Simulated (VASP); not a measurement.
**A VASP 6.6.1 single-point calculation on MgTe**

INCAR

```
NELECT = 8.1
LWAVE = .FALSE.
SIGMA = 0.02
LCHARG = .FALSE.
LMAXMIX = 4
PREC = Accurate
ISYM = -1
LASPH = .TRUE.
IBRION = -1
ENCUT = 520
NSW = 0
EDIFF = 1E-7
NBANDS = 11
GGA = PE
LREAL = .FALSE.
ISIF = 2
ISMEAR = -1
NELM = 71
```

KPOINTS

```
KPOINTS created by Atomic Simulation Environment
0
Gamma
4 4 4
0 0 0
```

POSCAR

```
Mg Te
 1.0000000000000000
     0.0000000000000000    3.0200353429000000    2.9497061547999999
     3.0200353429000000    0.0000000000000000    2.9497061547999999
     3.0200353429000000    3.0200353429000000    0.0000000000000000
 Mg  Te
   1   1
Cartesian
  0.0000000000000000  0.0000000000000000  0.0000000000000000
  3.0200353428999995  3.0200353428999995  2.9497061547999999
```

The recommended PBE PAW datasets give the neutral cell 8 valence electrons.

Command

```
mpirun -np 1 vasp_std
```

How does this run end, and what does it give?

It converged. Results: pressure 3.1 GPa.

OSZICAR

```
N       E                     dE             d eps       ncg     rms          rms(c)
DAV:   1     0.223516385942E+02    0.22352E+02   -0.30874E+03  1416   0.568E+02
DAV:   2    -0.459927886287E+01   -0.26951E+02   -0.25595E+02  1827   0.822E+01
DAV:   3    -0.590027810329E+01   -0.13010E+01   -0.12979E+01  1747   0.197E+01
DAV:   4    -0.591418268397E+01   -0.13905E-01   -0.13904E-01  1620   0.247E+00
DAV:   5    -0.591443238715E+01   -0.24970E-03   -0.24970E-03  1700   0.320E-01    0.331E+00
DAV:   6    -0.572783305702E+01    0.18660E+00   -0.29655E-01  1573   0.193E+00    0.219E+00
DAV:   7    -0.569113209107E+01    0.36701E-01   -0.17917E-01  1546   0.159E+00    0.904E-01
DAV:   8    -0.569105762316E+01    0.74468E-04   -0.60709E-03  1645   0.413E-01    0.338E-01
DAV:   9    -0.569111783325E+01   -0.60210E-04   -0.57731E-04  1555   0.130E-01    0.808E-02
DAV:  10    -0.569111815815E+01   -0.32491E-06   -0.12897E-05  1621   0.239E-02    0.556E-02
DAV:  11    -0.569112491764E+01   -0.67595E-05   -0.11254E-05  1486   0.203E-02    0.166E-02
DAV:  12    -0.569112494893E+01   -0.31292E-07   -0.16400E-07  1686   0.215E-03
   1 F= -.56911249E+01 E0= -.56908309E+01  d E =-.588084E-03
```

The cell is charged and sits in a uniform background.

On sound settings PBE gives a gap of 0.30 eV on its mesh and a pressure of -0.4 GPa for the intended cell.

The VASP run behind this (2 atoms in its input) needed 29 s of wall time on one MPI rank of Intel Xeon Platinum 8488C. The host was shared with other jobs.
